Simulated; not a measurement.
PtS2 as a 1T monolayer was relaxed with 5 functionals in a PAW code, cell and atoms free, the symmetry of the start kept (meshes: PBE 12×12×1, r2SCAN 12×12×1, PBEsol 12×12×1, LDA 12×12×1, HSE06 6×6×1). Note: simulated data, non-magnetic, for a generated structure that need not be the stable one.

The HSE06 result:
```xyz
3
Lattice="3.5272 0.0000 0.0000 -1.7636 3.0547 0.0000 0.0000 0.0000 29.6850" Properties=species:S:1:pos:R:3 pbc="T T F"
Pt    0.0000    0.0000    9.0000
S     0.0000    2.0365   10.2240
S     1.7636    1.0182    7.7760
```
Two periodic directions, a and b.

In-plane lattice: a = 3.527 Å, b = 3.527 Å, γ = 120.0°; thickness between the outer nuclei 2.45 Å. Pt is surrounded by 6 S at 2.38 Å; S is surrounded by 3 Pt at 2.38 Å.

Question: How does the cell change with PBE?

Answer: a = 3.575 Å; the area differs by +2.8 % from HSE06's. Pt has 6 S at 2.40 Å; S has 3 Pt at 2.40 Å.

Question: What lattice does PBEsol give?

Answer: a = 3.537 Å; the area differs by +0.6 % from HSE06's. Around Pt lie 6 S at 2.38 Å; around S lie 3 Pt at 2.38 Å.

Question: Held at the r2SCAN cell, what mean stress do LDA and PBE find, and does its sign point to their own minimum?

Answer: Yes. LDA -2.47 N/m, and its relaxed area is -1.4 % from r2SCAN's; PBE +1.55 N/m, and its relaxed area is +2.1 % from r2SCAN's. Compression counts positive, so a positive stress asks for a larger cell.

Wall time of the runs with 3 atoms in the input, where recorded: LDA single point, 3.3 s; PBE band structure, 4.8 s. They ran on 2 threads (processor not recorded). Launch command: `dft run input.yaml --threads 2 --pin off --max-ram 18432MiB --backend cpu --events-out ev --progress --plain --runs-dir out`. The times give a sense of scale, and aren't a controlled comparison. The program was a development build.
